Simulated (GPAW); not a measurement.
A calculation with GPAW 26.7.0 of TaP (ASE script, structure typed inline):

Contents of run.py:

```python
from ase import Atoms
from ase.dft.bandgap import bandgap
from ase.io import write
from ase.units import Bohr, GPa
from gpaw import GPAW, PW
from gpaw.elf import elf_from_dft_calculation

atoms = Atoms(['Ta', 'P'],
              cell=[[2.9187007162, 0.0, 0.0],
                    [-1.4593503581, 2.5276689663, 0.0],
                    [0.0, 0.0, 4.95067]],
              scaled_positions=[[0.0, 0.0, 0.5],
                                [0.0, 0.0, 0.0]],
              pbc=True)

calc = GPAW(mode=PW(600),
            xc='PBE',
            kpts={'size': (10, 10, 6), 'gamma': True},
            occupations={'name': 'fermi-dirac', 'width': 0.05},
            nbands=19,
            convergence={'density': 1e-05, 'energy': 1e-05},
            maxiter=150,
            txt='gpaw.txt')
atoms.calc = calc
energy = atoms.get_potential_energy()
forces = atoms.get_forces()
stress = atoms.get_stress()
calc.write('gs.gpw')
write('result.traj', atoms)
print(f'Energy: {energy:.6f} eV')
print('Forces (eV/A):')
print(forces.round(4))
print('Stress (GPa):', (stress / GPa).round(3))
print('Fermi level:', round(calc.get_fermi_level(), 4), 'eV')
print(f'Gap: {bandgap(calc)[0]:.4f} eV, direct: {bandgap(calc, direct=True)[0]:.4f} eV')

# fields on the real-space grid
write('density.cube', atoms, data=calc.get_pseudo_density() * Bohr**3)
write('potential.cube', atoms, data=calc.get_electrostatic_potential())
write('elf.cube', atoms, data=elf_from_dft_calculation(calc).data)
```

Potentials or basis: GPAW PAW data sets (gpaw-data 1.2.1), pw.

The run is started by

```console
$ OMP_NUM_THREADS=1 python run.py
```

The cell was built by a generator and needn't be a form met in nature.

Task: Write the same calculation in another form: cli, structure from a POSCAR.

Result: As run:

Contents of POSCAR:

```
TaP
1.0
    2.9187007162      0.0000000000      0.0000000000
   -1.4593503581      2.5276689663      0.0000000000
    0.0000000000      0.0000000000      4.9506700000
Ta P
1 1
Direct
    0.0000000000      0.0000000000      0.5000000000
    0.0000000000      0.0000000000      0.0000000000
```

Potentials or basis: GPAW PAW data sets (gpaw-data 1.2.1), pw.

The run is started by

```bash
$ OMP_NUM_THREADS=1 gpaw run POSCAR -p 'mode=PW(600),xc=PBE,kpts={size:(10,10,6),gamma:True},occupations={name:fermi-dirac,width:0.05},nbands=19,convergence={density:1e-05,energy:1e-05},maxiter=150,txt=gpaw.txt' --properties efs -w gs.gpw
```

Both were run:

|  | ASE script, structure typed inline | cli, structure from a POSCAR |
| --- | --- | --- |
| Pressure | 0.1 GPa | 0.1 GPa |
| Band gap on the k mesh | none (metal or under the smearing width) | none (metal or under the smearing width) |

Keys that steer only the numerical path or the files written may differ.

Timing: two timed runs behind this (PBE single point; inputs of 2 atoms) took 28 s of wall time each, on one thread of Arm Neoverse V1. The hosts were shared with other jobs.
